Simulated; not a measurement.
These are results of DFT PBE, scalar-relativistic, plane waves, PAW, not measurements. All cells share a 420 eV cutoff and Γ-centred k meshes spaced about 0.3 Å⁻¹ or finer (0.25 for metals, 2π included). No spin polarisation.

Relaxed structures of Be2ZnO3, with energies over the first row. Coordination counts O atoms around Be and Zn (those within 1.25 times the shortest such distance or 1.15 times the sum of covalent radii; a plus sign parts nearer from farther groups; a slash parts the counts of unlike sites).

```tsv
#	form	sites	V (Å³/atom)	coordination	ΔE (meV/atom)
1	Imm2	Be 4d; Zn 2a; O 4d, 2b	8.5	Be 4, Zn 4	0
2	Cc	Be 4a, 4a; Zn 4a; O 4a, 4a, 4a	8.5	Be 4, Zn 4	9
3	I-4m2	Be 4e; Zn 2a; O 4f, 2d	8.5	Be 4, Zn 4	31
4	P3m1	Be 1b, 1c; Zn 1a; O 1b, 1c, 1a	8.6	Be 1+3/4, Zn 4	91
```

A further structure, relaxed alike:

```cif
data_structure
_symmetry_space_group_name_H-M 'P 1'
_symmetry_Int_Tables_number 1
_cell_length_a 5.0289
_cell_length_b 5.0289
_cell_length_c 4.6336
_cell_angle_alpha 90.000
_cell_angle_beta 90.000
_cell_angle_gamma 59.775
_cell_volume 101.25
loop_
_atom_site_label
_atom_site_type_symbol
_atom_site_fract_x
_atom_site_fract_y
_atom_site_fract_z
_atom_site_occupancy
Be1 Be 0.51373 0.83389 0.00494 1
Be2 Be 0.83389 0.51373 0.50494 1
Be3 Be 0.16611 0.48627 0.00494 1
Be4 Be 0.48627 0.16611 0.50494 1
Zn1 Zn 0.18000 0.82000 0.49559 1
Zn2 Zn 0.82000 0.18000 0.99559 1
O1 O 0.54856 0.83575 0.36468 1
O2 O 0.16425 0.45144 0.36468 1
O3 O 0.78386 0.21614 0.42947 1
O4 O 0.83575 0.54856 0.86468 1
O5 O 0.45144 0.16425 0.86468 1
O6 O 0.21614 0.78386 0.92947 1
```

**Question.** Place it among the others.

**Answer.** It is the lowest, 34 meV/atom below row 1, with space group Cmc2_1 (No. 36) and 8.4 Å³/atom. Counting O atoms around Be and Zn, this cell and row 1 both have Be 4, Zn 4. Around Be lie 4 O at 1.66–1.68 Å; around Zn lie 4 O at 1.99–2.02 Å; O on a site of symmetry 1 has 3 Be at 1.66–1.68 Å and 1 Zn at 1.99 Å; O on a site of symmetry m is surrounded by 2 Be at 1.67 Å and 2 Zn at 2.01–2.02 Å.

With atoms moved at random, row 1, row 2 and the further cell came back. Row 3 and row 4 had no clear such test and can be saddle points. Some types were kept out of the candidates beforehand, so the set may lack a known form.

Wall-clock times, where recorded: PBE cell relaxation (5 runs, 6 to 12 atoms), 24 s to 2.1 min each on one thread; PBE phonon run, 19 min on 3 threads. They ran on Intel Xeon Platinum 8488C (Sapphire Rapids). Launch command of the longest: `dft run input.yaml --threads 3 --pin off --max-ram 7680MiB --backend cpu --events-out ev --progress --plain --runs-dir out`. The times give a sense of scale, and aren't a controlled comparison. The hosts were shared with other jobs. The program was a development build.
